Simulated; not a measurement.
**Relaxation of LaN in the WC-type structure, step by step**

Computed with an electronic-structure code (plane waves, PAW, 420 eV cutoff): PBE, scalar-relativistic, no spin polarisation, 12×12×10 k-mesh, Gaussian smearing of 0.05 eV; PAW files: the program's generated set soft_2.

This is a trial structure; measured cells of the compound in the Crystallography Open Database are in space group Fm-3m (rock salt).

```yaml
crystal:
  lattice:
    - [3.4288199396, 0.0, 0.0]
    - [-1.7144099698, 2.9694451727, 0.0]
    - [0.0, 0.0, 3.3463583832]
  atoms:
    - { symbol: La, position: [0.0, 0.0, 0.0] }
    - { symbol: "N", position: [0.6666666667, 0.3333333333, 0.5] }
basis:
  ecutwfc: 420
  ecutrho_ratio: 4
kpoints:
  mp_grid: { grid: [12, 12, 10] }
hamiltonian:
  xc: pbe
scf:
  occupations: { method: gaussian, width: 0.05 }
output:
  forces: true
  stress: true
  eigenvalues: true
relax:
  f_tol: 0.01
  max_steps: 60
  cell: { stress_tol: 0.04 }
```

Launched as:
```sh
dft run input.yaml --threads 2 --pin off --max-ram 2662MiB --backend cpu --events-out ev --progress --plain --runs-dir out
```

Positions (Å) and forces (eV/Å) at the first step:

```xyz
2
Lattice="3.429 0.000 0.000 -1.714 2.969 0.000 0.000 0.000 3.346" Properties=species:S:1:pos:R:3:forces:R:3 pbc="T T T"
La    0.000    0.000    0.000    0.000    0.000    0.000
N     1.714    0.990    1.673    0.000    0.000    0.000
```

Problem. Where does the relaxation end?

Solution. After 7 further evaluations the energy is 60.9 meV/atom lower and the largest force component 0.000 eV/Å; space group P-6m2.
```xyz
2
Lattice="3.567 0.000 0.000 -1.784 3.089 0.000 0.000 0.000 3.248" Properties=species:S:1:pos:R:3 pbc="T T T"
La    0.000    0.000    0.000
N     1.784    1.030    1.624
```

The course:

```
step  E − E(end) (meV/atom)  largest force component (eV/Å)  P (GPa)  a (Å)  b (Å)  c (Å)  accepted
   1                  60.91                           0.000     4.62  3.429  3.429  3.346       yes
   2                   8.26                           0.000    -0.12  3.596  3.596  3.201       yes
   3                   2.33                           0.000     0.24  3.563  3.563  3.244       yes
   4                   2.33                           0.000     0.05  3.563  3.563  3.247       yes
   5                   2.34                           0.000     0.00  3.564  3.564  3.248       yes
   6                   0.02                           0.000     0.19  3.564  3.564  3.248       yes
   7                   0.04                           0.000     0.01  3.567  3.567  3.248       yes
   8                   0.00                           0.000     0.01  3.567  3.567  3.248       yes
```

Late in the path the plane-wave basis is renewed for the changed cell, which shifts energy and pressure at the same geometry (Pulay error), so rows before the renewal hold an offset.

Step 5 in full:

```xyz
2
Lattice="3.564 0.000 0.000 -1.782 3.086 0.000 0.000 0.000 3.248" Properties=species:S:1:pos:R:3:forces:R:3 pbc="T T T"
La    0.000    0.000    0.000    0.000    0.000    0.000
N     1.782    1.029    1.624    0.000    0.000    0.000
```

Run time: 20 s on 2 threads of Arm Neoverse V2 (shared host), peak memory 0.37 GiB.

For elements this heavy, spin–orbit coupling would shift levels and gaps; it isn't included here.
